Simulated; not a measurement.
**LiRhF6, a known structure type with other elements, at an estimated volume**

```
CELL_PARAMETERS angstrom
2.50844 4.34475 0.00000
-2.50844 4.34475 0.00000
-2.50844 1.44825 4.50198
ATOMIC_POSITIONS crystal
Li 0.50000 0.00000 0.50000
Rh 0.00000 0.00000 0.00000
F 0.23800 0.12480 0.76090
F 0.63720 0.47710 0.76090
F 0.88570 0.87630 0.76090
F 0.76200 0.87520 0.23910
F 0.36280 0.52290 0.23910
F 0.11430 0.12370 0.23910
```

Single point with PBE, no spin polarisation. Cutoff 420 eV, PAW datasets, 6×6×6 Γ-centred k mesh, fermi-dirac filling (width 0.0128 eV).

Problem. Where is the largest force?

Solution. The largest is on F3 (and as large on other atoms): 0.70 eV/Å, components (0.32, 0.48, -0.39). It makes 178° with the line to a nearest neighbour, Rh2 at 1.86 Å, pointing away from it.

Problem. Describe some of the short contacts.

Solution. Rh–F at 1.86 Å: least valence density 1.03 e/Å³ and ELF 0.21 there. Li–F at 2.02 Å: least valence density 0.12 e/Å³ and ELF 0.02 there. These are pseudo-fields; inside the PAW spheres they differ from the all-electron ones.

Problem. Is the cell too large or too small?

Solution. The pressure is 5.5 GPa (compression positive), so with the atoms held at these fractions the cell would first expand.

Problem. Metal or insulator?

Solution. It is a metal, with about 12 states/eV a cell as the mean within 0.25 eV of the Fermi level, mostly Rh d (51 %) and F p (48 %).

Origin: a known structure type with other elements, at an estimated volume, so it need not be a known compound. Caveats: many states at the Fermi level without spin polarisation, so a magnetic state may lie lower; the Fermi level lies in a narrow band between gaps, which spin or distortion may split.

The run behind this (8 atoms in its input) needed 76 s on one thread (processor not recorded). The command was `dft run input.yaml --threads 1 --pin off --max-ram 2560MiB --backend cpu --events-out ev --progress --plain --runs-dir out`. The program was a development build.
